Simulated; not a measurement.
A relaxed cell of SiO₂ is given with its symmetry left out. The cell was found from a structure generator's guess, not taken from experiment.

Method: DFT PBE+D3(BJ), scalar-relativistic, plane waves, PAW. Cutoff 420 eV, Γ-centred mesh, Gaussian smearing, no spin polarisation.

The sheet is periodic along a and b; c holds vacuum.

```
CELL_PARAMETERS angstrom
2.68678 -0.06686 0.00000
-1.28549 2.36024 0.00000
0.00000 0.00000 37.22316
ATOMIC_POSITIONS crystal
Si 0.50002 0.49998 0.21989
Si 0.49998 0.50002 0.34428
O 0.16669 0.83331 0.24449
O 0.83335 0.16665 0.19524
O 0.16665 0.83335 0.36893
O 0.83331 0.16669 0.31967
```

Energies over the elements count from the elements' standard structures at the same level (O₂ as a molecule), with no fitted energy shifts.

(1) What layer group does it have?

(2) How far does it lie from the elements in energy?

(3) Is it a metal?

Results:

(1) p-3m1 (No. 72). In-plane cell: a = 2.688 Å, b = 2.688 Å, γ = 120.0°, thickness 6.47 Å between the outermost nuclei. Si at height 0.92 Å has 6 O at 1.80 Å; O at height 1.83 Å has 3 Si at 1.80 Å; O at height 0.00 Å has 3 Si at 1.80 Å.

(2) −2.511 eV/atom. A negative formation energy is needed for stability but isn't enough: competing phases decide.

(3) No, the gap on the 12×12×1 mesh is 6.45 eV.

The last run used a 12×12×1 mesh for its 6-atom cell and Gaussian smearing of 0.02 eV. Kohn–Sham gaps at this level usually fall short of measured ones. A structure relaxed within its symmetry needn't be a true minimum.

Wall times with 6 atoms in the input, where recorded: PBE+D3(BJ) single point, 4.1 s; PBE+D3(BJ) cell relaxation (2 runs), 34 to 40 s each. They ran on one thread of AMD EPYC 9R45 (Zen 5). Launch command: `dft run input.yaml --threads 1 --pin off --max-ram 2560MiB --backend cpu --events-out ev --progress --plain --runs-dir out`. This isn't a like-for-like benchmark. The hosts were shared, and the program was a development build.
